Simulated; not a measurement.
The guess for PdBrF was made by a generator: close-packed anion layers stacked AB, with sites between them filled layer by layer (P3m1, No. 156) (elements of the layers in order: Br F). Its size is a rough estimate.

```
Pd Br F
1.0
     3.01580    0.00000    0.00000
    -1.50790    2.61176    0.00000
     0.00000    0.00000    6.31554
Pd Br F
1 1 1
Direct
  0.66667 0.33333 0.64238
  0.00000 0.00000 0.00000
  0.33333 0.66667 0.44569
```

Method: DFT PBE+D3(BJ), scalar-relativistic, plane waves, PAW. Cutoff 420 eV, Gaussian smearing, Γ-centred meshes. Cell and atoms relax first on a coarse mesh and then on a finer one. In between, the cell is made exact in the group found at 0.06 Å. In metals the finer mesh still leaves noise of several meV/atom or more. The steps can't lower the symmetry of their start. Collinear spin is switched on along the way, since trial moments persisted in a coarse test.

A guess keeps its type if space group and coordination stay and the shape of the cell changes little (axis ratios within about 15 %, angles within 6°); the volume may change.

**Question.** Will the relaxed cell still be of the starting type?

**Answer.** It doesn't keep its type. The symmetry stays P3m1 (No. 156). The volume per atom grows by 12.7 %, from 16.6 to 18.7 Å³. The shortest distance goes from 2.14 Å (Pd–F) to 2.34 Å (Pd–F). The ratio c/a of the conventional cell changes by a factor of 0.63. Counting neighbours within 15 % of an atom's shortest distance, the start has Br 9, F 3, Pd 3 and the end Br 3, F 3, Pd 6. In detail, at the end Pd is surrounded by 3 F at 2.34 Å and 3 Br at 2.55 Å; Br is surrounded by 3 Pd at 2.55 Å; F is surrounded by 3 Pd at 2.34 Å.

```
CELL_PARAMETERS angstrom
3.65275 0.00000 0.00000
-1.82638 3.16338 0.00000
0.00000 0.00000 4.85263
ATOMIC_POSITIONS crystal
Pd 0.66667 0.33333 0.66667
Br 0.00000 0.00000 0.96378
F 0.33333 0.66667 0.45761
```

Formation energies are uncorrected and refer to the elements' standard structures at the same level (F₂ as a molecule). The references include crystalline Br.

**Question.** At what energy does it end?

**Answer.** −0.51 eV/atom. A negative formation energy is needed for stability but isn't enough: competing phases decide.

The last run used collinear spin, a 12×12×10 mesh (in the run's order of axes) for its 3-atom cell and Gaussian smearing of 0.10 eV. Another magnetic order may lie lower. Symmetry constrained the relaxation, so the result can be a saddle point.

Wall-clock times with 3 atoms in the input, where recorded: PBE+D3(BJ) single point, 5.7 s; PBE+D3(BJ) cell relaxation (2 runs), 53 s to 2.5 min each. They ran on one thread of AMD EPYC 7R43 (Zen 3). Launch command: `dft run input.yaml --threads 1 --pin off --max-ram 2560MiB --backend cpu --events-out ev --progress --plain --runs-dir out`. Each time covers all that its run computed. The hosts were shared with other jobs. The program was a development build.
